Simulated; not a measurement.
# MgI2: the cell at several levels of theory

One table from this session's results is given with a row withheld; the runs are named, their logs left out.

Program: an electronic-structure code. PAW datasets, plane waves, zero pressure. Computed, not measured; no magnetism was allowed, and the structure may never have been made.

## The system as given

The sheet's in-plane cell has a = 3.640 Å, b = 3.640 Å (γ = 120.0°), and its outermost atoms lie 3.55 Å apart along the normal. Mg has 6 I at 2.75 Å; I has 3 Mg at 2.75 Å.

As a file:

```
Mg I
1.0
     3.63981    0.00000    0.00000
    -1.81991    3.15217    0.00000
     0.00000    0.00000   18.00000
Mg I
1 2
Direct
  0.33333 0.66667 0.50000
  0.66667 0.33333 0.59872
  0.66667 0.33333 0.40128
```
Periodic in the plane only; c spans the vacuum.

The first run:

Input file input.yaml:

```yaml
crystal:
  lattice:
    - [3.63981365, 0.0, 0.0]
    - [-1.819906825, 3.1521710859, 0.0]
    - [0.0, 0.0, 18.0]
  atoms:
    - { symbol: Mg, position: [0.3333333333, 0.6666666667, 0.5] }
    - { symbol: I, position: [0.6666666667, 0.3333333333, 0.5987176056] }
    - { symbol: I, position: [0.6666666667, 0.3333333333, 0.4012823944] }
  periodic: [true, true, false]
kpoints:
  mp_grid: { grid: [12, 12, 1] }
hamiltonian:
  xc: pbe
scf:
  occupations: { method: fermi_dirac, width: 0.02 }
relax:
  f_tol: 0.005
  cell: {}
```

Steps of the session up to this table: Relaxing with PBE; Relaxation with r2SCAN; Relaxing with PBEsol; Relaxation with LDA; Relaxation with HSE06.

One table of the session follows, with a row left open; its other results are not shown here.

```
 level  a (Å)  area (Å²/atom)
   PBE  4.099           4.851
r2SCAN  4.086           4.820
PBEsol      ?               ?
   LDA  3.979           4.571
 HSE06  4.074           4.792
```

Estimate the missing values for PBEsol.

As computed: a (Å): 4.032; area (Å²/atom): 4.693. In the column «a (Å)» it lies between LDA (3.979) and HSE06 (4.074).

In words: The first relaxation changed the area by +26.8 % from the start. The area runs from LDA (least) to PBE (most), a spread of 6.1 %, or 3.0 % in length if all axes shared it alike. The meshes differ: PBE 12×12×1, r2SCAN 6×6×1, PBEsol 6×6×1, LDA 6×6×1, HSE06 6×6×1.

Limits of these values: Warnings in the runs' records: band table not solved further, slab cell height set.

Wall-clock times with 3 atoms in the input: PBE relaxation, 20 s; r2SCAN relaxation, 33 s; LDA relaxation, 38 s; PBEsol relaxation, 41 s; HSE06 relaxation, 2.9 min. They ran on one NVIDIA H100 GPU, with 2 threads of AMD EPYC 7R13 (Zen 3). The times give a sense of scale, and aren't a controlled comparison. The hosts were shared with other jobs. The program was a development build.
